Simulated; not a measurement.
# InGaP2: a single-point run

Wanted: a converged single-point run for InGaP2, and a check of what comes out. The structure is shown as the input types it. The cell is built on a prototype (ordering on zincblende) and needn't be the phase found in nature.

Computed with an electronic-structure code (density functional or hybrid calculation with the settings of its input, plane waves (as first typed), unless a step's input says otherwise).

3 further runs of the same task are left out: 1 for a known fault of the program, 2 that didn't finish.

### 1 The system as given

The structure is trigonal, space group R3m (No. 160). Conventional cell: a = 4.015 Å, b = 4.015 Å, c = 19.755 Å, α = 90.00°, β = 90.00°, γ = 120.00°. Ga (site symmetry 3m) has 4 P at 2.35 to 2.43 Å as nearest neighbours. Around In (site symmetry 3m) lie 4 P at 2.50 to 2.55 Å. Around P (site symmetry 3m) lie 3 Ga at 2.43 Å and 1 In at 2.55 Å. Around P (site symmetry 3m) lie 1 Ga at 2.35 Å and 3 In at 2.50 Å.

As a file:

```
Ga In P
1.0
     2.00741    1.15898    6.58493
    -2.00741    1.15898    6.58493
     0.00000   -2.31796    6.58493
Ga In P
1 1 2
Direct
  0.99978 0.99978 0.99978
  0.49942 0.49942 0.49942
  0.37012 0.37012 0.37012
  0.88068 0.88068 0.88068
```

### 2 The calculation

File input.yaml:

```yaml
crystal:
  lattice:
    - [2.0074136418, 1.1589808065, 6.5849268861]
    - [-2.0074136418, 1.1589808065, 6.5849268861]
    - [0.0, -2.317961613, 6.5849268861]
  atoms:
    - { symbol: Ga, position: [0.9997784782, -0.0002215218, -0.0002215218] }
    - { symbol: In, position: [0.499419487, 0.499419487, 0.499419487] }
    - { symbol: P, position: [0.3701244854, 0.3701244854, 0.3701244854] }
    - { symbol: P, position: [0.8806775494, 0.8806775494, 0.8806775494] }
kpoints:
  mp_grid: { grid: [6, 6, 6] }
hamiltonian:
  xc: pbe
scf:
  occupations: { method: fixed }
  n_extra_bands: 5
  max_iter: 55
output:
  forces: true
  stress: true
  eigenvalues: true
basis:
  ecutwfc: 40
```

The run is started by

```sh
dft run input.yaml --threads 4 --pin off --max-ram 3686MiB --backend cpu --events-out ev --progress --plain --runs-dir out
```

What happens when this is run?

The program finished normally, with warnings (band overlap at count, cutoff below recommended, metallic iterate). It gives a pressure of -928 GPa and a largest force of 9.8 eV/Å, which is large.

In the input, basis.ecutwfc is 40. The cutoff lies far under what these potentials need. The potentials' recommended cutoff is 420 eV.

Run again and compare: delete basis.ecutwfc (the default then holds).

Time and hardware: of two timed runs behind this (inputs of 4 atoms), the shorter took 0.46 s of wall time and the longer 2.7 s, on 4 threads (processor not recorded). Of these: PBE single point, 2.7 s. The program was a development build.
